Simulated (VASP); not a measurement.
# VASP inputs for MgSe (zincblende)

INCAR

```
PREC = Accurate
ISMEAR = 0
LREAL = .FALSE.
ENCUT = 520
EDIFF = 1E-7
NELM = 120
LASPH = .TRUE.
LCHARG = .FALSE.
GGA = PS
ISIF = 2
LWAVE = .FALSE.
NSW = 0
SIGMA = 0.01
NBANDS = 11
IBRION = -1
```

KPOINTS

```
KPOINTS created by Atomic Simulation Environment
0
Gamma
8 8 8
0 0 0
```

KPOINTS_OPT

```
special points
6
Reciprocal
0.0000000000 0.0000000000 0.0000000000 1
0.5000000000 0.0000000000 0.5000000000 1
0.5000000000 0.2500000000 0.7500000000 1
0.3750000000 0.3750000000 0.7500000000 1
0.5000000000 0.5000000000 0.5000000000 1
0.6250000000 0.2500000000 0.6250000000 1
```

POSCAR

```
Mg Se
 1.0000000000000000
     0.0000000000000000    2.9735414850465904    2.9735414850465904
     2.9735414850465904    0.0000000000000000    2.9735414850465904
     2.9735414850465904    2.9735414850465904    0.0000000000000000
 Mg  Se
   1   1
Cartesian
  0.0000000000000000  0.0000000000000000 -0.0000000000000000
  1.4867707425232952  1.4867707425232952  1.4867707425232952
```

VASP ran with the recommended PBE PAW datasets (8 valence electrons in the cell).

**Question.** What does this run give?

**Answer.** gap between bands v and c 2.50 eV; least direct gap 2.50 eV; pressure -0.2 GPa.

Band v is the last that the valence electrons fill when counted band by band, and c is the next. Levels in eV from the top of v:

```json
{"point": "Γ", "v−1": "0.00", "v": "0.00", "c": "2.50", "c+1": "7.06"}
{"point": "X", "v−1": "-1.12", "v": "-1.12", "c": "3.29", "c+1": "4.81"}
{"point": "W", "v−1": "-1.91", "v": "-1.42", "c": "5.07", "c+1": "7.10"}
{"point": "K", "v−1": "-1.96", "v": "-0.89", "c": "4.18", "c+1": "6.30"}
{"point": "L", "v−1": "-0.37", "v": "-0.37", "c": "4.13", "c+1": "6.86"}
```
